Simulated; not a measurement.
A plane-wave DFT run (scalar-relativistic PAW potentials unless the input names others): input and command.

```yaml
crystal:
  lattice:
    - [-1.6218438181, 1.6218438181, 6.5102961888]
    - [1.6218438181, -1.6218438181, 6.5102961888]
    - [1.6218438181, 1.6218438181, -6.5102961888]
  atoms:
    - { symbol: Sb, position: [0.6268788377, 0.6268788377, 0.0] }
    - { symbol: Sb, position: [0.3731211623, 0.3731211623, 0.0] }
    - { symbol: Rh, position: [0.0, 0.0, 0.0] }
basis:
  ecutwfc: 420
kpoints:
  mp_grid: { grid: [25, 25, 25] }
hamiltonian:
  xc: pbe
scf:
  occupations: { method: gaussian, width: 0.1 }
  convergence: { dr2_threshold: 1.0e-09 }
output:
  forces: true
  eigenvalues: true
  stress: true
relax:
  adjacent_minimum: "off"
  f_tol: 0.01
  max_steps: 80
  cell: { stress_tol: 0.05 }
```

```bash
dft run input.yaml --threads 1 --pin off --max-ram 2560MiB --backend cpu --events-out ev --progress --plain --runs-dir out
```

Abridged log:
```
Warning: relax.cell: scf.convergence.dr2_threshold = 1e-9 eV is looser than the 3e-10 eV advised for a relaxation that steers and ends on the stress (1e-10 eV for each atom of the cell: 3). ...
Basis set: ecut = 420 eV, 1345 PW (Γ), FFT grids on a1+a3, a2+a3, a3, exchange–correlation on 48×48×96 points (8 copies of the dense FFT grid, shifted against one another)
Bands: 29, of which v1, the nominal top of the filled ones, is band 24 counted from 1 (23 counted from 0)
Symmetry: 16 space group operations
k-points: 1183 of 15625
SCF iter   1: F=—  HF=-19372.530297 eV  |F-HF|=—  |Δ(HF+E_count)|=         —  Δρ=7.67e-3  dr2=9.25e-2  ethr=1.77e-3  ⟨swp⟩=6.2  Hψ=147719  notcnv=0
SCF iter   2: F=—  HF=-19372.523857 eV  |F-HF|=—  |Δ(HF+E_count)|=   6.44e-3  Δρ=3.67e-3  dr2=2.80e-2  ethr=1.97e-4  ⟨swp⟩=1.0  Hψ=43771  notcnv=0  defer=1
SCF iter   3: F=—  HF=-19372.520787 eV  |F-HF|=—  |Δ(HF+E_count)|=   3.07e-3  Δρ=7.29e-4  dr2=1.83e-3  ethr=5.96e-5  ⟨swp⟩=1.2  Hψ=33150  notcnv=0  defer=1
SCF iter   4: F=—  HF=-19372.520505 eV  |F-HF|=—  |Δ(HF+E_count)|=   2.82e-4  Δρ=2.09e-4  dr2=6.71e-5  ethr=3.89e-6  ⟨swp⟩=2.0  Hψ=39004  notcnv=0  defer=1
SCF iter   5: F=—  HF=-19372.520503 eV  |F-HF|=—  |Δ(HF+E_count)|=   2.32e-6  Δρ=7.55e-5  dr2=1.20e-5  ethr=1.43e-7  ⟨swp⟩=2.0  Hψ=42841  notcnv=0  defer=1
SCF iter   6: F=—  HF=-19372.520503 eV  |F-HF|=—  |Δ(HF+E_count)|=   2.93e-8  Δρ=2.98e-5  dr2=8.40e-7  ethr=2.56e-8  ⟨swp⟩=2.1  Hψ=40451  notcnv=0  defer=1
SCF iter   7: F=—  HF=-19372.520502 eV  |F-HF|=—  |Δ(HF+E_count)|=   9.71e-8  Δρ=7.99e-6  dr2=7.12e-8  ethr=1.79e-9  ⟨swp⟩=2.1  Hψ=44628  notcnv=0  defer=1
SCF iter   8: F=—  HF=-19372.520502 eV  |F-HF|=—  |Δ(HF+E_count)|=   1.28e-8  Δρ=3.31e-6  dr2=9.81e-9  ethr=1.51e-10  ⟨swp⟩=2.2  Hψ=55662  notcnv=0  defer=1
   ...
SCF iter   1: F=—  HF=-19372.524241 eV  |F-HF|=—  |Δ(HF+E_count)|=         —  Δρ=4.90e-5  dr2=1.63e-7  ethr=4.85e-8  ⟨swp⟩=3.6  Hψ=234052  notcnv=0
SCF iter   2: F=—  HF=-19372.524243 eV  |F-HF|=—  |Δ(HF+E_count)|=   1.85e-6  Δρ=2.41e-5  dr2=3.49e-8  ethr=3.48e-10  ⟨swp⟩=2.0  Hψ=61704  notcnv=0
SCF iter   3: F=—  HF=-19372.524244 eV  |F-HF|=—  |Δ(HF+E_count)|=   1.16e-6  Δρ=2.74e-6  dr2=1.09e-9  ethr=7.43e-11  ⟨swp⟩=2.0  Hψ=62089  notcnv=0
SCF iter   4: F=-19372.524244 eV  HF=-19372.524244 eV  |F-HF|=0.00e0  |Δ(HF+E_count)|=   1.09e-8  Δρ=2.49e-7  dr2=3.67e-11  ethr=2.31e-12  ⟨swp⟩=2.0  Hψ=44863  notcnv=0
SCF iter   5: F=-19372.524244 eV  HF=-19372.524244 eV  |F-HF|=7.28e-12  |Δ(HF+E_count)|=  2.18e-11  Δρ=8.05e-8  dr2=8.33e-12  ethr=1.00e-12  ⟨swp⟩=1.0  Hψ=34307  notcnv=0
SCF iter   6: F=-19372.524244 eV  HF=-19372.524244 eV  |F-HF|=3.64e-12  |Δ(HF+E_count)|=  1.09e-11  Δρ=3.60e-8  dr2=1.19e-12  ethr=1.00e-12  ⟨swp⟩=1.0  Hψ=34307  notcnv=0
SCF iter   7: F=-19372.524244 eV  HF=-19372.524244 eV  |F-HF|=3.64e-12  |Δ(HF+E_count)|=  7.28e-12  Δρ=9.57e-9  dr2=1.83e-13  ethr=1.00e-12  ⟨swp⟩=1.0  Hψ=34307  notcnv=0
SCF iter   8: F=-19372.524244 eV  HF=-19372.524244 eV  |F-HF|=3.64e-12  |Δ(HF+E_count)|=    0.00e0  Δρ=5.33e-9  dr2=1.65e-14  ethr=1.00e-12  ⟨swp⟩=1.0  Hψ=73348  notcnv=0
SCF 5 converged in 8 iterations: F = -19372.524244 eV  dr2 = 1.65e-14
SCF converged after 8 iterations
Free energy (F): -19372.524244 eV
Harris-Foulkes:  -19372.524244 eV  (|F-HF|=3.64e-12)
Internal energy: -19372.516103 eV  (E = F + TS)
E sigma→0 (E₀):  -19372.520174 eV
Entropy (-TS):   -0.008141 eV (-2.714 meV/atom)
Fermi energy:    13.548940 eV
--- Forces (eV/Å), atoms counted from 1 ---
  atom   1  Sb     0.00000000     0.00000000    -0.00055556
  atom   2  Sb     0.00000000     0.00000000     0.00055556
  atom   3  Rh     0.00000000     0.00000000     0.00000000
--- Stress (GPa, compression-positive) ---
       -0.000964       0.000000       0.000000
        0.000000      -0.000964       0.000000
        0.000000       0.000000      -0.009626
  P = ⅓ Tr σ = -0.0039 GPa (-0.039 kbar)
--- Relaxed structure (4 steps of the walk, 4 accepted, 1 SCFs on fresh bases) ---
  F+E_penalty+E_count = -19372.52424393 eV   max|allowed force component| = 5.556e-4 eV/Å   (the final SCF, on the basis selected at the relaxed cell)
  cell:  # Å, volume = 67.6233 Å³
    - [-1.62669289, 1.62669289, 6.38888575]
    - [1.62669289, -1.62669289, 6.38888575]
    - [1.62669289, 1.62669289, -6.38888575]
  atoms:
    - { symbol: Sb, position: [0.62872299, 0.62872299, 0.0] }
    - { symbol: Sb, position: [0.37127700, 0.37127700, 0.0] }
    - { symbol: Rh, position: [0.0, 0.0, 0.0] }
```

Apart from outputs and empty bands, the input differs from a reference run on usual settings in kpoints.mp_grid.grid: [20, 20, 20] → [25, 25, 25]; scf.convergence.dr2_threshold: not typed → 1e-09. The reference, at the same start, ended its own course with a relaxed volume of 22.54 Å³/atom, pressure 0.00 GPa, largest force 0.000 eV/Å, no gap on the mesh. This run converged in 39 SCF iterations over all its steps (reference: 34) with an energy at zero smearing 0.07 meV/atom below the reference's, a relaxed volume of 22.54 Å³/atom, pressure 0.00 GPa, largest force 0.001 eV/Å, no gap on the mesh.

Time: 4.9 min on 1 thread of Intel(R) Xeon(R) 6975P-C (Granite Rapids), with other jobs on the host, peak memory 1.8 GiB.